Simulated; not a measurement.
**Levels of theory on PdSb (zincblende start)**

The compound was started in one structure type and brought to zero pressure at each level (plane-wave PAW code unnamed, Gaussian smearing of 0.05 eV, scalar-relativistic unless SOC, spin–orbit coupling, is named).

The structure was built from a prototype; whether the compound forms in it isn't claimed.

The cell at PBEsol (neighbours within 15 % of each site's shortest distance, so a longer bond may be listed from one end only): Symmetry: F-43m, No. 216, cubic system. The conventional cell has a = 5.917 Å, b = 5.917 Å, c = 5.917 Å, α = 90.00°, β = 90.00°, γ = 90.00°. Around Pd (site symmetry -43m) lie 4 Sb at 2.56 Å. Sb (site symmetry -43m) is surrounded by 4 Pd at 2.56 Å.

| level | cutoff (eV) | k-mesh | final group | a (Å) | V (Å³/atom) | gap (eV) | B0 (GPa) | E_f (eV/atom) |
| --- | --- | --- | --- | --- | --- | --- | --- | --- |
| PBEsol‡ | 420 | 10×10×10 | F-43m | 5.917 | 25.89 | metal | 84 | 0.01 |
| r²SCAN | 500 | 10×10×10 | F-43m | 5.956 | 26.41 | metal | 81 | -0.04 |

Task: Predict the results of PBE (420 eV, 12×12×12 mesh).

Result: final group F-43m, a (Å) 6.018, V (Å³/atom) 27.24, gap (eV) metal, B0 (GPa) 71, E_f (eV/atom) -0.04.

Volumes against PBE: PBEsol −5.0 %, r²SCAN −3.1 %. PBEsol < PBE is the usual order of volumes: a stronger gradient correction lowers the energy of inhomogeneous, expanded densities and so lengthens the bonds (here 1.7 % in length from PBEsol to PBE, a third of the change in volume). The formation energy spans 0.05 eV/atom over the functionals (PBE and r²SCAN lowest, PBEsol highest); the spread holds the functional's effect on the elements as well as on the compound, and its sign changes.

‡ The elastic check found it unstable, so the cell may be held only by its symmetry; for metals the mesh of that check is too coarse to be sure. No mark: no distortion tried lowers the energy by 0.5 meV/atom or more (2 in metals), or none was tried. All functionals run on datasets generated with PBE. E_f is the formation energy from the elements run alike, at 0 K, without zero-point energy; it is good to about 0.01 eV/atom as a calculation.

All runs used the PAW datasets of the set soft_2.

Wall time of the runs with 2 atoms in the input, where recorded: PBEsol single point (5 runs), 1.9 to 11 s each on 4 threads (processor not recorded); PBE single point (8 runs), 3.1 to 27 s each on 2 threads of Arm Neoverse V1; r2SCAN single point (6 runs), 4.8 to 33 s each on 2 threads of Arm Neoverse V2. Launch command of the longest: `dft run input.yaml --threads 2 --pin off --max-ram 2662MiB --backend cpu --events-out ev --progress --plain --runs-dir out`. Each time covers all that its run computed. Some hosts were shared, so the times are rough. The program was a development build.
